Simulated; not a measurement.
## Equation of state of tin, dhcp

The calculation used DFT, PBE, plane waves (420 eV) with PAW, scalar-relativistic.

The cell is scaled uniformly from the relaxed one, with fractional coordinates and shape fixed. Energies are extrapolated to zero smearing, pressures are those at the given smearing. Magnetic state: spin not included.

```tsv
V (Å³/atom)	E − E₀ (meV/atom)	P (GPa)
24.511	79.0	8.31
25.625	33.5	4.97
26.739	8.6	2.32
27.853	0.1	0.20
28.967	4.7	-1.49
30.081	20.0	-2.85
31.196	43.8	-3.93
```

(1) Fit a third-order Birch-Murnaghan equation.

Results:

(1) V₀ = 27.98 Å³/atom, B₀ = 46 GPa, B₀′ = 4.5.

Timing: 7 timed runs behind this (PBE equation of state) took 15 to 17 s of wall time each (median 15 s), on one thread of Intel Xeon Platinum 8259CL (Skylake/Cascade Lake). Shared hosts; development build.
